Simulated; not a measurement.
Consider a crystal of Ga7As in space group I4/mmm (No. 139), with Ga on 8f, 4d and 2b; As on 2a.

These are results of DFT PBE, scalar-relativistic, plane waves, PAW, not measurements. Cutoff 420 eV, Γ-centred mesh, Gaussian smearing, no spin polarisation.

The zero of energy is the elements' standard structures at the same level; no fitted shifts are applied.

Task: Give the relaxed lattice parameters and positions.

Result:

Space group I4/mmm (No. 139). a = 7.556 Å, b = 7.556 Å, c = 5.515 Å, α = 90.00°, β = 90.00°, γ = 90.00°
| atom | site | symmetry | x | y | z |
| --- | --- | --- | --- | --- | --- |
| Ga | 8f | ..2/m | 0.7500 | 0.7500 | 0.7500 |
| Ga | 4d | -4m2 | 0.0000 | 0.5000 | 0.2500 |
| Ga | 2b | 4/mmm | 0.0000 | 0.0000 | 0.5000 |
| As | 2a | 4/mmm | 0.0000 | 0.0000 | 0.0000 |

Ga on a site of symmetry 2/m is surrounded by 4 Ga at 2.67–2.76 Å, 2 As at 3.01 Å and 2 Ga at 3.01 Å; Ga on a site of symmetry -4m2 is surrounded by 6 Ga at 2.67–2.76 Å; around Ga on a site of symmetry 4/mmm lie 2 As at 2.76 Å and 8 Ga at 3.01 Å; around As lie 2 Ga at 2.76 Å and 8 Ga at 3.01 Å. Another local minimum with the same sites may exist.

Task: And its energy and gap?

Result: The energy over the elements is +0.07 eV/atom and the gap on the 8×8×8 mesh of the 8-atom cell is 0 eV (a metal). The separate elements lie lower, so it is unstable against them.

The last run used Gaussian smearing of 0.10 eV. The reference form of As is held partly by dispersion forces, which this level lacks. Symmetry constrained the relaxation, so the result can be a saddle point. Another cell of the same search, in Fm-3m, lies 32 meV/atom lower, so this cell isn't the stable form at this level.

Timing: 3 of the runs behind this (PBE cell relaxation; inputs of 8 atoms) needed 50 s to 3.6 min of wall time each, on one thread of Arm Neoverse V2. Launch command: `dft run input.yaml --threads 1 --pin off --max-ram 2560MiB --backend cpu --events-out ev --progress --plain --runs-dir out`. The hosts were shared, so the times are rough. The program was a development build.
